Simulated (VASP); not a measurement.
# CdTe3 (P1) in VASP: settings compared

One crystal, CdTe3, is run at these levels: PBE, revPBE; tasks: single point.

Everything below comes from runs of VASP 6.6.1. Logs are shortened: lines on timing, memory, paths and dates and some standing lists are left out, and cuts for length are marked.

## Step 1: The structure

The typed cell holds 4 atoms: a = 6.194 Å, b = 6.088 Å, c = 6.130 Å, α = 91.46°, β = 90.22°, γ = 90.80°.

The cell was built by a generator and needn't be a form met in nature.

## Step 2: Single point, PBE

Input file INCAR:

```
PREC = Accurate
ENCUT = 520
EDIFF = 1E-7
ISMEAR = -1
SIGMA = 0.1
LREAL = False
LASPH = True
NELM = 100
ALGO = Normal
ISIF = 2
LWAVE = False
LCHARG = True
GGA = PE
LELF = True
LVHAR = True
NBANDS = 23
```

Input file KPOINTS:

```
Automatic mesh
0
Gamma
  3 3 3
```

Input file POSCAR:

```
CdTe3
1.0
    6.1936972300     -0.0429572000     -0.0123276500
   -0.0429572000      6.0873698800     -0.0781222900
   -0.0123276500     -0.0781222900      6.1295253200
Cd Te
1 3
Direct
    0.9403000000      0.0057360000      0.9682970000
    0.4635290000      0.9906900000      0.5147890000
    0.0070290000      0.5278210000      0.5335050000
    0.5216330000      0.5091430000      0.9694100000
```

Potentials or basis: VASP PAW PBE potentials, release 64 (Cd, Te).

Run with:

```console
> cat potpaw_PBE.64/Cd/POTCAR potpaw_PBE.64/Te/POTCAR > POTCAR
> mpirun -np 1 vasp_std > vasp.out
```

OUTCAR:

```text
PREC = Accurate
   ENCUT = 520
   EDIFF = 1E-7
   ISMEAR = -1
   LREAL = False
   LASPH = True
   NELM = 100
   ISIF = 2
   GGA = PE

 ion  position               nearest neighbor table
   1  0.940  0.006  0.968-
   2  0.464  0.991  0.515-
   3  0.007  0.528  0.534-
   4  0.522  0.509  0.969-

  LATTYP: Found a triclinic cell.
 ALAT       =     6.1300355392
 B/A-ratio  =     1.4272731994
 C/A-ratio  =     1.7298660250
 COS(alpha) =     0.0014580864
 COS(beta)  =     0.5656905995
 COS(gamma) =     0.7184220308

  Lattice vectors:

 A1 = (   0.0123276500,   0.0781222900,  -6.1295253200)
 A2 = (  -0.0306295500,   6.1654921700,  -6.2076476100)
 A3 = (   6.2489820800,  -6.0522047900,  -6.0637306800)

Analysis of symmetry for initial positions (statically):
=====================================================================
 Subroutine PRICEL returns:
 Original cell was already a primitive cell.

 Routine SETGRP: Setting up the symmetry group for a
 triclinic supercell.

 Subroutine GETGRP returns: Found  1 space group operations
 (whereof  1 operations were pure point group operations)
 out of a pool of  2 trial point group operations.

The static configuration has the point symmetry C_1 .

Analysis of symmetry for dynamics (positions and initial velocities):
=====================================================================
 Subroutine PRICEL returns:
 Original cell was already a primitive cell.

 Routine SETGRP: Setting up the symmetry group for a
 triclinic supercell.

 Subroutine GETGRP returns: Found  1 space group operations
 (whereof  1 operations were pure point group operations)
 out of a pool of  2 trial point group operations.

The dynamic configuration has the point symmetry C_1 .

 Subroutine INISYM returns: Found  1 space group operations
 (whereof  1 operations are pure point group operations),
 and found     1 'primitive' translations

----------------------------------------------------------------------------------------

                                     Primitive cell

  volume of cell :     231.0534

  direct lattice vectors                    reciprocal lattice vectors
     6.193697230 -0.042957200 -0.012327650     0.161463061  0.001143763  0.000339311
    -0.042957200  6.087369880 -0.078122290     0.001143763  0.164309535  0.002096465
    -0.012327650 -0.078122290  6.129525320     0.000339311  0.002096465  0.163172173

  length of vectors
     6.193858464  6.088022706  6.130035539     0.161467469  0.164326889  0.163185993

  position of ions in fractional coordinates (direct lattice)
     0.940300000  0.005736000  0.968297000
     0.463529000  0.990690000  0.514789000
     0.007029000  0.527821000  0.533505000
     0.521633000  0.509143000  0.969410000

  ion indices of the primitive-cell ions
   primitive index   ion index
                 1           1
                 2           2
                 3           3
                 4           4

----------------------------------------------------------------------------------------

 KPOINTS: Automatic mesh

Automatic generation of k-mesh.
 Grid dimensions read from file:
 generate k-points for:    3    3    3

 Generating k-lattice:

  Cartesian coordinates                     Fractional coordinates (reciprocal lattice)
     0.053821020  0.000381254  0.000113104     0.333333333 -0.000000000  0.000000000
     0.000381254  0.054769845  0.000698822    -0.000000000  0.333333333 -0.000000000
     0.000113104  0.000698822  0.054390724     0.000000000 -0.000000000  0.333333333

  Length of vectors
     0.053822490  0.054775630  0.054395331

  Shift w.r.t. Gamma in fractional coordinates (k-lattice)
     0.000000000  0.000000000  0.000000000

 Subroutine IBZKPT returns following result:
 ===========================================

 Found     14 irreducible k-points:

 Following reciprocal coordinates:
            Coordinates               Weight
  0.000000  0.000000  0.000000      1.000000
  0.333333  0.000000 -0.000000      2.000000
  0.000000  0.333333  0.000000      2.000000
  0.333333  0.333333 -0.000000      2.000000
 -0.333333  0.333333  0.000000      2.000000
  0.000000  0.000000  0.333333      2.000000
  0.333333  0.000000  0.333333      2.000000
 -0.333333  0.000000  0.333333      2.000000
 -0.000000  0.333333  0.333333      2.000000
  0.333333  0.333333  0.333333      2.000000
 -0.333333  0.333333  0.333333      2.000000
 -0.000000 -0.333333  0.333333      2.000000
  0.333333 -0.333333  0.333333      2.000000
 -0.333333 -0.333333  0.333333      2.000000
   k-points           NKPTS =     14   k-points in BZ     NKDIM =     14   number of bands    NBANDS=     23
   number of dos      NEDOS =    301   number of ions     NIONS =      4
   total plane-waves  NPLWV = 110592
   dimension x,y,z NGX =    48 NGY =   48 NGZ =   48
   dimension x,y,z NGXF=    96 NGYF=   96 NGZF=   96
   ions per type =               1   3
   NGX,Y,Z   is equivalent  to a cutoff of  12.88, 13.11, 13.02 a.u.
   NGXF,Y,Z  is equivalent  to a cutoff of  25.77, 26.21, 26.04 a.u.
 SYSTEM =  unknown system
   PREC   = accura    normal or accurate (medium, high low for compatibility)
   ISTART =      0    job   : 0-new  1-cont  2-samecut
   ICHARG =      2    charge: 1-file 2-atom 10-const
   ISPIN  =      1    spin polarized calculation?
   LNONCOLLINEAR =      F non collinear calculations
   LSORBIT =      F    spin-orbit coupling
   LASPH  =      T    aspherical Exc in radial PAW
   ENCUT  =  520.0 eV  38.22 Ry    6.18 a.u.  11.52 11.32 11.40*2*pi/ulx,y,z
   NELM   =    100;   NELMIN=  2; NELMDL= -5     # of ELM steps
   EDIFF  = 0.1E-06   stopping-criterion for ELM
   LREAL  =      F    real-space projection
   EDIFFG = 0.1E-05   stopping-criterion for IOM
   NSW    =      0    number of steps for IOM
   IBRION =     -1    ionic relax: 0-MD 1-quasi-New 2-CG
   NFREE  =      0    steps in history (QN), initial steepest desc. (CG)
   ISIF   =      2    stress and relaxation
   ISYM   =      2    0-nonsym 1-usesym 2-fastsym
   POTIM  = 0.5000    time-step for ionic-motion
   TEBEG  =    0.0;   TEEND  =   0.0 temperature during run
   PSTRESS=    0.0 pullay stress
   NELECT =      30.0000    total number of electrons
   NUPDOWN=      -1.0000    fix difference up-down
   EMIN   =  10.00;   EMAX   =-10.00  energy-range for DOS
   EFERMI =   0.00;   METHOD = LEGACY
   ISMEAR =    -1;   SIGMA  =   0.10  broadening in eV -4-tet -1-fermi 0-gaus
   EFERMI_NEDOS =   21; number of points for ismear=-14 and -15
   IALGO  =     38    algorithm
   IMIX   =      4    mixing-type and parameters
     AMIX     =   0.40;   BMIX     =  1.00
     AMIX_MAG =   1.60;   BMIX_MAG =  1.00
  volume/ion in A,a.u.               =      57.76       389.81
  Fermi-wavevector in a.u.,A,eV,Ry     =   0.828981  1.566547  9.350049  0.687209
  Thomas-Fermi vector in A             =   1.941450
   LORBIT       =      0    0 simple, 1 ext, 2 COOP (PROOUT), +10 PAW based schemes
   GGA     = PE    functional components
   LHFCALC =     F    Hartree Fock is set to
   AEXX    =    0.0000 exact exchange contribution
   IVDW    =     0    specifies the selected vdW correction
   LEPSILON=     F    determine dielectric tensor
   LRPA    =     F    only Hartree local field effects (RPA)
 non-spin polarized calculation
  energy-cutoff  :      520.00
  volume of cell :      231.05
 maximum number of plane-waves:      6235
 NGX is ok and might be reduce to    48
   NGX = 23   NGY = 23   NGZ = 23

 number of electron      29.9999999 magnetization

 Free energy of the ion-electron system (eV)
  ---------------------------------------------------
  ext. energy  EPLUGINS =         0.00000000
  ---------------------------------------------------
  free energy    TOTEN  =        -5.34432532 eV

  energy without entropy =       -5.05263969  energy(sigma->0) =       -5.19848251

 E-fermi :  -0.0517     XC(G=0):  -6.9600

 val. band max:       -0.0582632780   @ k =   0.3333   0.3333   0.3333
 cond. band min:      -0.0411712000   @ k =   0.3333   0.0000   0.3333
 fundamental gap:      0.0170920781
 Fermi energy:        -0.0516656826

 k-point     1 :       0.0000    0.0000    0.0000
  band No.  band energies     occupation
      1     -10.2651      2.00000
      2      -9.6260      2.00000
      3      -9.5989      2.00000
      4      -7.7137      2.00000
      5      -7.7115      2.00000
      6      -7.7074      2.00000
[... 15 lines left out ...]
     22       5.0279      0.00000
     23       5.5809      0.00000

 k-point     2 :       0.3333    0.0000   -0.0000
  band No.  band energies     occupation
      1     -10.1366      2.00000
      2      -9.7915      2.00000
      3      -9.5758      2.00000
      4      -7.7145      2.00000
      5      -7.7116      2.00000
      6      -7.7086      2.00000
[... 15 lines left out ...]
     22       5.8216      0.00000
     23       6.3833      0.00000

 k-point     3 :       0.0000    0.3333    0.0000
  band No.  band energies     occupation
      1     -10.1470      2.00000
      2      -9.7399      2.00000
      3      -9.6142      2.00000
      4      -7.7147      2.00000
      5      -7.7132      2.00000
      6      -7.7079      2.00000
[... 15 lines left out ...]
     22       5.8843      0.00000
     23       6.2578      0.00000
[... 235 lines left out ...]
 k-point    13 :       0.3333   -0.3333    0.3333
  band No.  band energies     occupation
      1      -9.9893      2.00000
      2      -9.7718      2.00000
      3      -9.7298      2.00000
      4      -7.7121      2.00000
      5      -7.7111      2.00000
      6      -7.7062      2.00000
[... 15 lines left out ...]
     22       6.1956      0.00000
     23       6.7214      0.00000

 k-point    14 :      -0.3333   -0.3333    0.3333
  band No.  band energies     occupation
      1      -9.9656      2.00000
      2      -9.8269      2.00000
      3      -9.6995      2.00000
      4      -7.7124      2.00000
      5      -7.7103      2.00000
      6      -7.7053      2.00000
[... 15 lines left out ...]
     22       6.2506      0.00000
     23       6.6697      0.00000

------------------------ aborting loop because EDIFF is reached ----------------------------------------

  FORCE on cell =-STRESS in cart. coord.  units (eV):
  Direction    XX          YY          ZZ          XY          YZ          ZX
  --------------------------------------------------------------------------------------
  -------------------------------------------------------------------------------------
  Total       -7.0184929     -7.4627066     -6.5856285     -0.3173554     -0.2827645      0.1388603
  in kB      -48.6678471    -51.7481274    -45.6662658     -2.2006158     -1.9607542      0.9628896
  external PRESSURE =     -48.6940801 kB  Pullay stress =       0.0000000 kB

 VOLUME and BASIS-vectors are now :
 -----------------------------------------------------------------------------
  energy-cutoff  :      520.00
  volume of cell :      231.05
      direct lattice vectors                 reciprocal lattice vectors
     6.193697230 -0.042957200 -0.012327650     0.161463061  0.001143763  0.000339311
    -0.042957200  6.087369880 -0.078122290     0.001143763  0.164309535  0.002096465
    -0.012327650 -0.078122290  6.129525320     0.000339311  0.002096465  0.163172173

 POSITION                                       TOTAL-FORCE (eV/Angst)
 -----------------------------------------------------------------------------------
      5.81175     -0.08112      5.92316        -0.251207     -0.074033     -0.220338
      2.82205      5.97057      3.07230        -0.309610     -0.291040      0.251022
      0.01428      3.17106      3.22881         0.200596      0.335433      0.468777
      3.19701      3.00120      5.89582         0.360221      0.029639     -0.499461
 -----------------------------------------------------------------------------------
    total drift:                               -0.000002     -0.000210     -0.000062

  FREE ENERGIE OF THE ION-ELECTRON SYSTEM (eV)
  ---------------------------------------------------
  free  energy   TOTEN  =        -5.3443253242 eV

  energy  without entropy=       -5.0526396901  energy(sigma->0) =       -5.19848251
```

Run time: 67 s. Hardware: 1 thread of AMD EPYC 7R43 (Zen 3), shared host; peak memory 0.31 GiB.

Results:

- Free energy: -5.3443 eV
- Pressure: -4.9 GPa
- Largest force: 0.617 eV/Å
- Band gap on the k mesh: none (metal or under the smearing width)

Forces on the atoms (eV/Å):
```
Cd  -0.251 -0.074 -0.220
Te  -0.310 -0.291  0.251
Te   0.201  0.335  0.469
Te   0.360  0.030 -0.499
```

Stress tensor (GPa, compression positive):
```
-4.87 -0.22  0.10
-0.22 -5.17 -0.20
 0.10 -0.20 -4.57
```

Levels at points of the mesh, in eV from the Fermi level:
```
           k point  band 13  band 14  band 15  band 16  band 17  band 18
(0.00, 0.00, 0.00)    -0.38    -0.32    -0.23     0.28     0.34     0.44
```

Spin-orbit coupling is left out, which matters for the levels of Te.

## Step 3: Single point, PBE

Input file INCAR:

```
ALGO     = Normal         # electronic algorithm
EDIFF    = 1E-6           # SCF threshold, eV
ENCUT    = 520            # plane-wave cutoff, eV
GGA      = PE             # functional
ISIF     = 2              # what is computed and relaxed
ISMEAR   = -1             # smearing method
LASPH    = True           # aspherical terms in the spheres
LCHARG   = False          # write CHGCAR
LREAL    = False          # projectors in reciprocal space
LWAVE    = False          # write WAVECAR
NBANDS   = 23             # bands
NELM     = 100            # most SCF steps
PREC     = Accurate       # precision mode
SIGMA    = 0.1            # smearing width, eV
```

Input file KPOINTS:

```
k-points
0
Gamma
  3 3 3
```

POSCAR is that of step 2.

Potentials or basis: VASP PAW PBE potentials, release 64 (Cd, Te).

Run with:

```console
> cat potpaw_PBE.64/Cd/POTCAR potpaw_PBE.64/Te/POTCAR > POTCAR
> mpirun -np 1 vasp_std > vasp.out
```

It took 59 s on 1 thread of AMD EPYC 7R43 (Zen 3), shared host; peak memory 0.31 GiB.

It converged, with:

| Property | Result |
| --- | --- |
| Free energy | -5.3443 eV |
| Pressure | -4.9 GPa |
| Largest force | 0.617 eV/Å |
| Band gap on the k mesh | none (metal or under the smearing width) |

Forces in eV/Å, atoms in the order of the input:
```
Cd  -0.251 -0.074 -0.220
Te  -0.310 -0.291  0.251
Te   0.201  0.335  0.469
Te   0.360  0.030 -0.499
```

Stress tensor (GPa, compression positive):
```
-4.87 -0.22  0.10
-0.22 -5.17 -0.20
 0.10 -0.20 -4.57
```

Levels at points of the mesh, in eV from the Fermi level:
| k point | band 11 | band 12 | band 13 | band 14 | band 15 | band 16 | band 17 | band 18 | band 19 | band 20 |
| --- | --- | --- | --- | --- | --- | --- | --- | --- | --- | --- |
| (0.00, 0.00, 0.00) | -1.63 | -1.12 | -0.38 | -0.32 | -0.23 | 0.28 | 0.34 | 0.44 | 4.57 | 4.65 |

Spin-orbit coupling is left out, which matters for the levels of Te.

## Step 4: Single point, revPBE

Input file INCAR:

```
ALGO = Normal ; EDIFF = 1E-6
ENCUT = 520 ; GGA = RE
ISIF = 2 ; ISMEAR = 1
LASPH = True ; LCHARG = True
LELF = True ; LREAL = False
LVHAR = True ; LWAVE = False
NBANDS = 23 ; NELM = 100
PREC = Accurate ; SIGMA = 0.001
```

KPOINTS is that of step 3.

POSCAR is that of step 3.

Run with:

```console
> cat potpaw_PBE.64/Cd/POTCAR potpaw_PBE.64/Te/POTCAR > POTCAR
> mpirun -np 1 vasp_std > vasp.out
```

Wall time 70 s (1 thread of AMD EPYC 7R43 (Zen 3), shared host); peak memory 0.31 GiB.

It converged, with:

* Free energy: -4.4306 eV
* Pressure: -4.5 GPa
* Largest force: 0.599 eV/Å
* Band gap on the k mesh: none (metal or under the smearing width)

Forces in eV/Å, atoms in the order of the input:
```
Cd  -0.253 -0.074 -0.185
Te  -0.329 -0.289  0.182
Te   0.204  0.352  0.440
Te   0.379  0.011 -0.437
```

Stress tensor (GPa, compression positive):
```
-4.56 -0.20  0.11
-0.20 -4.85 -0.21
 0.11 -0.21 -4.13
```

Levels at points of the mesh, in eV from the Fermi level:
```csv
k point,band 13,band 14,band 15,band 16,band 17,band 18
"(0.00, 0.00, 0.00)",-0.41,-0.34,-0.24,0.27,0.33,0.43
```

Caveat: the PAW data sets were made with another functional, which shifts forces and pressure a little. The run has no spin-orbit coupling, so splittings on Te are missing.
